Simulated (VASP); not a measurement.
The system is AlP.

```
Al P
1.0
     3.55923    0.00000    0.00000
     0.00000    3.55923    0.00000
     0.00000    0.00000    3.55923
Al P
1 1
Direct
  0.50000 0.50000 0.50000
  0.00000 0.00000 0.00000
```

The cell was built by a generator and needn't be a form met in nature.

```yaml
Program: VASP 6.6.1
Task: relaxation of cell and atoms
Functional: LDA
Potentials_or_basis: VASP PAW LDA potentials, release 64 (Al, P)
Cutoff: 600 eV
k_mesh: 8 × 8 × 8
Occupations: fermi-dirac, width 0.05 eV
Spin: no spin polarisation
```

At the start: pressure -16.7 GPa; volume 22.54 Å³/atom.

Task: How do energy, volume and symmetry change on relaxing?

Result: Over 5 steps the energy falls by 632.7 meV/atom and the volume is 14.52 Å³/atom (-35.6 %); space group Pm-3m (No. 221, to 0.05 Å).

Step by step:
| step | energy change (eV) | largest force (eV/Å) | pressure (GPa) | volume (Å³) |
| --- | --- | --- | --- | --- |
| 1 | 0.0000 | 0.0000 | -16.73 | 45.09 |
| 2 | -1.2113 | 0.0000 | -6.78 | 31.41 |
| 3 | -1.2648 | 0.0000 | -0.74 | 29.23 |
| 4 | -1.2653 | 0.0000 | 0.19 | 28.96 |
| 5 | -1.2653 | 0.0000 | -0.07 | 29.03 |

Final structure:
```
Al P
1.0
     3.07350    0.00000    0.00000
     0.00000    3.07350    0.00000
     0.00000    0.00000    3.07350
Al P
1 1
Direct
  0.50000 0.50000 0.50000
  0.00000 0.00000 0.00000
```

Caveat: the volume moved by over 15 % at a fixed basis, so the end points are rough.

Time and hardware: the LDA cell relaxation behind this (2 atoms in its input) took 15 s on one MPI rank of Intel Xeon 6975P-C (Granite Rapids). The command was `mpirun -np 1 vasp_std > vasp.out`. The host was shared, so the time is rough.
